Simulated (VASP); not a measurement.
## RbCl in VASP 6.6.1, single-point calculation

INCAR

```
EDIFF = 1E-7
GGA = PE
IBRION = -1
ENCUT = 520
IVDW = 12
SIGMA = 0.02
LWAVE = .FALSE.
NELM = 120
NBANDS = 20
LREAL = .FALSE.
ISMEAR = -1
PREC = Accurate
LCHARG = .FALSE.
NSW = 0
LASPH = .TRUE.
ISIF = 2
```

KPOINTS

```
KPOINTS created by Atomic Simulation Environment
0
Gamma
6 6 6
0 0 0
```

POSCAR

```
Rb Cl
 1.0000000000000000
     0.0000000000000000    3.3719290749000002    3.2911695633000000
     3.3719290749000002    0.0000000000000000    3.2911695633000000
     3.3719290749000002    3.3719290749000002    0.0000000000000000
 Rb  Cl
   1   1
Cartesian
  0.0000000000000000  0.0000000000000000  0.0000000000000000
  3.3719290748999997  3.3719290748999997  3.2911695633000000
```

The recommended PBE PAW datasets give the neutral cell 16 valence electrons.

Command

```
mpirun -np 1 vasp_std
```

OSZICAR

```
N       E                     dE             d eps       ncg     rms          rms(c)
DAV:   1     0.770600821492E+02    0.77060E+02   -0.64845E+03  1200   0.692E+02
DAV:   2    -0.143848101235E+01   -0.78499E+02   -0.72099E+02  1584   0.142E+02
DAV:   3    -0.685735531486E+01   -0.54189E+01   -0.53848E+01  1540   0.350E+01
DAV:   4    -0.705180900296E+01   -0.19445E+00   -0.19437E+00  1728   0.583E+00
DAV:   5    -0.705292614654E+01   -0.11171E-02   -0.11171E-02  1528   0.489E-01    0.300E+00
DAV:   6    -0.668113792300E+01    0.37179E+00   -0.33621E-01  1444   0.258E+00    0.224E+00
DAV:   7    -0.665739016209E+01    0.23748E-01   -0.89971E-02  1600   0.143E+00    0.141E+00
DAV:   8    -0.667207681385E+01   -0.14687E-01   -0.17158E-02  1468   0.633E-01    0.245E-01
DAV:   9    -0.667239111151E+01   -0.31430E-03   -0.99414E-04  1520   0.144E-01    0.117E-01
DAV:  10    -0.667321197439E+01   -0.82086E-03   -0.80926E-04  1324   0.131E-01    0.196E-02
DAV:  11    -0.667322444136E+01   -0.12467E-04   -0.19025E-05  1580   0.215E-02    0.833E-03
DAV:  12    -0.667323494055E+01   -0.10499E-04   -0.12282E-05  1312   0.177E-02    0.149E-03
DAV:  13    -0.667323539909E+01   -0.45854E-06   -0.40828E-07  1592   0.314E-03    0.236E-03
DAV:  14    -0.667323543681E+01   -0.37713E-07   -0.14654E-07  1324   0.206E-03
   1 F= -.70196018E+01 E0= -.70196018E+01  d E =-.218679E-12
```

From OUTCAR

```
k-points           NKPTS =     30   k-points in BZ     NKDIM =     30   number of bands    NBANDS=     20

   NELECT =      16.0000    total number of electrons

   dimension x,y,z NGX =    36 NGY =   36 NGZ =   36
   dimension x,y,z NGXF=    72 NGYF=   72 NGZF=   72

  energy-cutoff  :      520.00
  volume of cell :       74.84
      direct lattice vectors                 reciprocal lattice vectors
     0.000000000  3.371929075  3.291169563    -0.148283071  0.148283071  0.151921677
     3.371929075  0.000000000  3.291169563     0.148283071 -0.148283071  0.151921677
     3.371929075  3.371929075  0.000000000     0.148283071  0.148283071 -0.151921677

 k-points in reciprocal lattice and weights: KPOINTS created by Atomic Simulation Env
   0.00000000  0.00000000  0.00000000       0.005
   0.16666667  0.00000000  0.00000000       0.037
   0.33333333  0.00000000  0.00000000       0.037
   0.50000000  0.00000000  0.00000000       0.019
   0.16666667  0.16666667  0.00000000       0.009
   0.33333333  0.16666667  0.00000000       0.037
   0.50000000  0.16666667  0.00000000       0.037
  -0.33333333  0.16666667  0.00000000       0.037
   ...

 E-fermi :  -1.5384

 k-point     1 :       0.0000    0.0000    0.0000
  band No.  band energies     occupation
      1     -26.0939      2.00000
      2     -14.0112      2.00000
      3     -10.1436      2.00000
      4     -10.1435      2.00000
      5     -10.1435      2.00000
      6      -2.0625      2.00000
      7      -2.0625      2.00000
      8      -2.0371      2.00000
      9       2.7891      0.00000
     10       5.8575      0.00000
     11       5.8575      0.00000
     12       5.9977      0.00000
     13       6.7879      0.00000
     14       6.9266      0.00000
     15       9.8987      0.00000
     16      14.3915      0.00000
     17      14.6769      0.00000
     18      14.6769      0.00000
     19      15.4004      0.00000
     20      15.4004      0.00000

 k-point     2 :       0.1667    0.0000    0.0000
  band No.  band energies     occupation
      1     -26.0909      2.00000
      2     -14.0236      2.00000
      3     -10.1479      2.00000
      4     -10.1464      2.00000
      5     -10.1373      2.00000
      6      -2.2887      2.00000
      7      -2.1381      2.00000
      8      -2.1277      2.00000
      9       3.3785      0.00000
     10       5.7239      0.00000
     11       6.1905      0.00000
     12       6.2759      0.00000
     13       7.1552      0.00000
     14       7.3102      0.00000
     15      10.9096      0.00000
     16      12.6311      0.00000
     17      13.3595      0.00000
     18      13.3944      0.00000
     19      14.6662      0.00000
     20      14.7665      0.00000

 k-point     3 :       0.3333    0.0000    0.0000
  band No.  band energies     occupation
      1     -26.0847      2.00000
      2     -14.0482      2.00000
      3     -10.1566      2.00000
      4     -10.1522      2.00000
      5     -10.1251      2.00000
      6      -2.6787      2.00000
      7      -2.2834      2.00000
      8      -2.2818      2.00000
      9       4.6750      0.00000
     10       5.6747      0.00000
     11       7.1005      0.00000
     12       7.1603      0.00000
     13       8.0927      0.00000
     14       8.2862      0.00000
     15      10.4425      0.00000
     16      11.2630      0.00000
     17      11.3461      0.00000
     18      12.6609      0.00000
     19      13.0628      0.00000
     20      13.1864      0.00000

 ...

  Total      -0.40729    -0.40729    -0.07887     0.00000     0.00000    -0.00000
  in kB      -8.71923    -8.71923    -1.68834     0.00000     0.00000    -0.00000
  external pressure =       -6.38 kB  Pullay stress =        0.00 kB

 POSITION                                       TOTAL-FORCE (eV/Angst)
 -----------------------------------------------------------------------------------
      0.00000      0.00000      0.00000        -0.000000      0.000000      0.000000
      3.37193      3.37193      3.29117         0.000000     -0.000000     -0.000000
 -----------------------------------------------------------------------------------
    total drift:                                0.000000      0.000000      0.000000

  FREE ENERGIE OF THE ION-ELECTRON SYSTEM (eV)
  ---------------------------------------------------
  free  energy   TOTEN  =        -7.0196017835 eV

  energy  without entropy=       -7.0196017835  energy(sigma->0) =       -7.01960178
```

It converged. Results: gap between bands v and c on the k mesh 4.83 eV; least direct gap on the k mesh 4.83 eV; pressure -0.6 GPa. Band v is the last that the valence electrons fill when counted band by band, and c is the next.

On sound settings PBE gives a gap of 4.83 eV on its mesh and a pressure of 0.1 GPa for the intended cell.

The run took about 32 s on one core of a shared host (Intel Xeon Platinum 8488C) and held 0.21 GiB at most.
